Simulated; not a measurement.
# Structure search for Al₃B₂As

All numbers below come from an electronic-structure code, DFT PBE, scalar-relativistic, plane waves, PAW. All cells share a 420 eV cutoff and Γ-centred k meshes spaced at most about 0.3 Å⁻¹ (about 0.25 or finer for metals, 2π included). No spin polarisation.

Formation energies are uncorrected and refer to the elements' standard structures at the same level.

Temperature and zero-point effects are left out. The comparison covers the computed candidates alone. For metals, differences of a few meV/atom aren't resolved. No dispersion correction is applied, so the spacing and binding between layers, chains or molecules are poorly described (P4mm), and this can change margins and order among such cells. Kohn–Sham gaps at this level usually fall short of measured ones. The reference form of As is held partly by dispersion forces, which this level lacks.

Invented guesses were relaxed alike, and ends that match in structure were merged. ΔE counts from the first row. Coordination counts Al or B atoms around As (for each partner element, those within 1.25 times its shortest distance or 1.15 times the sum of covalent radii, where it is the nearest in units of that sum or under 1.3; a plus sign parts groups by distance over the sum of covalent radii; the shortest distance is added where it exceeds 1.18 times the sum of covalent radii). The ends were matched against large subsets of the Crystallography Open Database and the Materials Project, so a missing match doesn't prove that a structure is unreported.

| # | reached from | type and space group | atoms | Å³/atom | coordination | ΔE (meV/atom) | gap on mesh (eV) | in databases |
| --- | --- | --- | --- | --- | --- | --- | --- | --- |
| 1 | a relaxed cell, shaken at random and relaxed again | C2 (No. 5) | 6 | 13.7 | As 4+6 | 0 | 0.56 | no match |
| 2 | LaNi3Rh2 type (Cmmm) | Cmmm (No. 65) | 6 | 14.6 | As 8 | 251 | 0.00 | no match |
| 3 | random cell | P6/mmm (No. 191) | 6 | 14.4 | As 12 from 3.3 Å | 340 | 0.00 | no match |
| 4 | CsLi2F3 type (I4/mmm) | I4/mmm (No. 139) | 6 | 15.6 | As 4 | 343 | 0.00 | no match |
| 5 | random cell | P-62m (No. 189) | 6 | 17.2 | As 6 | 501 | 0.00 | no match |
| 6 | NaCu2O3 type (Cmmm) | Cmmm (No. 65) | 6 | 16.4 | As 4+4 | 539 | 0.00 | no match |
| 7 | Zr3TiCu2 type (P4mm) | P4mm (No. 99) | 6 | 13.2 | As 9 from 2.5 Å | 563 | 0.00 | no match |
| 8 | random cell | P6/mmm (No. 191) | 6 | 26.3 | As 2+6 | 1330 | 0.00 | no match |

The lowest: Space group C2 (No. 5), monoclinic, a = 10.955 Å, b = 3.869 Å, c = 3.882 Å, β = 92.8°. Around Al on a site of symmetry 1 lie 4 B at 2.19–2.27 Å; Al on a site of symmetry 2 has 2 B at 2.21 Å and 2 As at 2.56 Å; around B lie 1 As at 2.16 Å and 5 Al at 2.19–2.27 Å; around As lie 2 B at 2.16 Å, 2 Al at 2.56 Å and 6 Al at 2.93–3.10 Å. Its energy over the elements is +0.084 eV/atom. It can't be a ground state, since the elements alone are lower. An observed structure of this formula, if there is one, may be missing.

```
Al B As
1.0
     5.47746   -1.93453    0.00000
     5.47746    1.93453    0.00000
    -0.18811    0.00000    3.87695
Al B As
3 2 1
Direct
  0.66276 0.82767 0.75384
  0.69622 0.30379 0.50000
  0.17233 0.33724 0.24616
  0.56834 0.72783 0.24619
  0.27217 0.43166 0.75381
  0.12827 0.87173 0.00000
```

The second: Space group Cmmm (No. 65), orthorhombic, a = 3.361 Å, b = 13.607 Å, c = 3.819 Å. Al on a site of symmetry m2m is surrounded by 4 B at 2.41 Å, 2 As at 2.77 Å and 4 Al at 2.91–2.93 Å; around Al on a site of symmetry mmm lie 4 As at 2.54 Å and 4 Al at 2.91 Å; B has 2 B at 1.68 Å and 4 Al at 2.41 Å; around As lie 4 Al at 2.54 Å and 4 Al at 2.77 Å. Counting Al or B atoms around As, the first has As 4+6 and the second has As 8. The second holds B–B chains (shortest 1.68 Å); in the first the shortest B–B distance is 3.49 Å. Shaken at random and relaxed again, row 4 falls into row 1, 0.34 eV/atom lower, so it is a saddle point or a shallow minimum. Cells without such a test can be saddle points. Some candidate types were left out of the draw beforehand, so a known form may be missing.
